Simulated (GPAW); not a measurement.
Crystal: InPd.

```xyz
2
Lattice="0.0000 2.7461 2.7461 2.7461 0.0000 2.7461 2.7461 2.7461 0.0000" Properties=species:S:1:pos:R:3 pbc="T T T"
In    0.0000    0.0000    0.0000
Pd    2.7461    2.7461    2.7461
```

The cell was built by a generator and needn't be a form met in nature.

```yaml
Program: GPAW 26.7.0
Task: relaxation of cell and atoms
Functional: PBEsol
Potentials_or_basis: PAW data sets generated in the run's folder for this functional
Cutoff: 600 eV
Basis: pw
k_mesh: 8 × 8 × 8
Occupations: fermi-dirac, width 0.05 eV
Spin: no spin polarisation
```

At the start: pressure -5.2 GPa; volume 20.71 Å³/atom.

Problem. How do energy, volume and symmetry change on relaxing?

Solution. Over 4 steps the energy falls by 20.4 meV/atom and the volume is 19.53 Å³/atom (-5.7 %); space group Fm-3m (No. 225, to 0.05 Å).

Step by step:
| step | energy change (eV) | largest force (eV/Å) | pressure (GPa) | volume (Å³) |
| --- | --- | --- | --- | --- |
| 1 | 0.0000 | 0.0000 | -5.24 | 41.42 |
| 2 | -0.0174 | 0.0000 | -4.10 | 40.82 |
| 3 | -0.0404 | 0.0000 | 0.48 | 38.87 |
| 4 | -0.0407 | 0.0000 | -0.03 | 39.07 |

Final structure:
```cif
data_structure
_symmetry_space_group_name_H-M 'P 1'
_symmetry_Int_Tables_number 1
_cell_length_a 3.8086
_cell_length_b 3.8086
_cell_length_c 3.8086
_cell_angle_alpha 60.000
_cell_angle_beta 60.000
_cell_angle_gamma 60.000
_cell_volume 39.07
loop_
_atom_site_label
_atom_site_type_symbol
_atom_site_fract_x
_atom_site_fract_y
_atom_site_fract_z
_atom_site_occupancy
In1 In 0.00000 0.00000 0.00000 1
Pd1 Pd 0.50000 0.50000 0.50000 1
```

Caveat: the real-space grid changes only in steps as the cell moves.

Timing: the PBEsol cell relaxation behind this (2 atoms in its input) needed 97 s of wall time on one thread of Intel Xeon Platinum 8259CL (Skylake/Cascade Lake). The host was shared with other jobs, which can slow a run.
